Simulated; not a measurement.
Wanted: the native input for a run.

```
Task                : relaxation of cell and atoms
Functional          : PBEsol0
Potentials or basis : built-in PAW
Cutoff              : 420 eV (not typed: the program's choice for these potentials)
k mesh              : 4 × 4 × 5
Occupations         : fermi-dirac, width 0.05 eV
Spin                : no spin polarisation
```

TiAs:

```
Ti As
1.0
     3.58633    0.00000    0.00000
     0.00000    3.58633    0.00000
     0.00000    0.00000    2.80932
Ti As
1 1
Cartesian
  0.0000 0.0000 0.0000
  1.7932 1.7932 0.0000
```

The cell was built by a generator and needn't be a form met in nature.

The input as run:

input

```
crystal:
  lattice:
    - [3.58633, 0.0, 0.0]
    - [0.0, 3.58633, 0.0]
    - [0.0, 0.0, 2.80932]
  atoms:
    - { symbol: Ti, position: [0.0, 0.0, 0.0] }
    - { symbol: As, position: [0.5, 0.5, 0.0] }
hamiltonian:
  xc: { exchange: pbesol, correlation: pbesol, exx: { coeff: 0.25 } }
  pseudopotentials: { kind: paw }
kpoints:
  mp_grid: { grid: [4, 4, 5] }
scf:
  occupations: { method: fermi_dirac, width: 0.05 }
output:
  forces: true
  stress: true
  eigenvalues: true
relax:
  f_tol: 0.01
  max_steps: 40
  cell: { stress_tol: 0.05 }
```

Results of the run:

The relaxed volume is 18.42 Å³/atom. The relaxed cell is a = 3.542 Å, b = 3.542 Å, c = 2.935 Å, α = 90.00°, β = 90.00°, γ = 90.00°. The space group after relaxing (to 0.05 Å) is P4/mmm (No. 123). The energy gained by relaxing is 32.2 meV/atom. The ionic steps are 5, the pressure after relaxing is 0.0 GPa and the band gap on the k mesh is none (metal or under the smearing width).

Caveat: the k mesh is coarse (spacing up to 0.45 Å⁻¹), so the values aren't converged, least of all with exact exchange; the plane-wave basis is chosen anew once the cell has moved, so the energies of steps on either side of that aren't comparable; the PAW data sets come from PBE, with cores solved anew for the run's functional, which leaves a small shift of forces and pressure.

Wall time 51 s on 1 × NVIDIA H100 80GB HBM3 with 2 threads of AMD EPYC 7R13 Processor (Zen 3), on a shared host, peak memory 1.8 GiB.
